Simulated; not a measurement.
**Strain and the gap of CuCl (zincblende)**

CuCl (zincblende), relaxed with r2SCAN in a PAW code. Space group F-43m (No. 216), cubic; a = 5.358 Å in the conventional setting, 19.22 Å³ an atom. Cu is surrounded by 4 Cl at 2.32 Å; Cl is surrounded by 4 Cu at 2.32 Å.

The axes x, y and z are those of this cell:
```
Cu Cl
1.0
     0.00000    2.67876    2.67876
     2.67876    0.00000    2.67876
     2.67876    2.67876    0.00000
Cu Cl
1 1
Cartesian
  0.0000 0.0000 0.0000
  1.3394 1.3394 1.3394
```

Unstrained: The PBE gap is direct at Γ: 0.596 eV. With r2SCAN the gap is 0.970 eV and direct, at Γ. With HSE06 the gap is 2.409 eV and direct, at Γ. Meshes: PBE 8×8×8, r2SCAN 8×8×8, HSE06 6×6×6. Strains are changes of length per length. After each strain the atoms were relaxed again with r2SCAN within the symmetry that the strain leaves, so tilts or polar shifts that break it weren't tested; points keep the names that they have in the unstrained zone. (Simulation; spin polarisation is off.)

Changes of the least gap in eV (an overlap counts as a negative gap):
```json
{"strain": "uniaxial -3.04 % along z", "volume change (%)": "-3.0", "space group": "I-4m2", "PBE": "+0.038", "r2SCAN": "+0.044", "HSE06": "+0.015", "energy rise, r2SCAN (meV/atom)": "3.6"}
{"strain": "uniaxial -2.6 % along [111]", "volume change (%)": "-2.6", "space group": "R3m", "PBE": "+0.034", "r2SCAN": "+0.038", "HSE06": "+0.015", "energy rise, r2SCAN (meV/atom)": "3.0"}
{"strain": "biaxial +3.13 % in x and y, z held", "volume change (%)": "+6.4", "space group": "I-4m2", "PBE": "-0.133", "r2SCAN": "-0.145", "HSE06": "-0.097", "energy rise, r2SCAN (meV/atom)": "12.8"}
```

Uniaxial -3.04 % along z, other directions held. HSE06: the gap goes from 2.409 to 2.424 eV (+0.015 eV); with r2SCAN the top three valence levels at Γ, degenerate before, become 1+2 from the top over 41 meV. Stress change with r2SCAN, compression positive: xx +1.79, yy +1.79, zz +2.05 GPa.

Uniaxial -2.6 % along [111], other directions held. HSE06: the gap goes from 2.409 to 2.424 eV (+0.015 eV); with r2SCAN the top three valence levels at Γ, degenerate before, become 2+1 from the top over 74 meV. Stress change with r2SCAN, compression positive: xx +1.56, yy +1.56, zz +1.56, xy +0.23, xz +0.23, yz +0.23 GPa.

Biaxial +3.13 % in x and y, z held. HSE06: the gap goes from 2.409 to 2.312 eV (-0.097 eV); with r2SCAN the top three valence levels at Γ, degenerate before, become 1+2 from the top over 35 meV. Stress change with r2SCAN, compression positive: xx -3.15, yy -3.15, zz -2.74 GPa.

The meshes of the hybrids are coarse, so their gaps aren't converged to the digits shown.

The splittings at Γ are without spin-orbit coupling, which regroups them where it is of like size or larger.

Wall-clock times with 2 atoms in the input: PBE single point (3 runs), 0.65 to 0.71 s each on 4 threads; r2SCAN single point (4 runs), 1.4 to 4.2 s each on 2 to 4 threads; PBE band structure, 3.1 s on 2 threads; PBE relaxation, 6.2 s on 2 threads; r2SCAN relaxation, 12 s on 2 threads; HSE06 single point (4 runs), 13 to 44 s each on 2 to 4 threads. They ran on Arm Neoverse V1 (where recorded). Launch command of the longest: `dft run input.yaml --threads 2 --pin off --max-ram 2211MiB --backend cpu --events-out ev --progress --plain --runs-dir out`. Each time covers all that its run computed. Some hosts were shared with other jobs. The program was a development build.
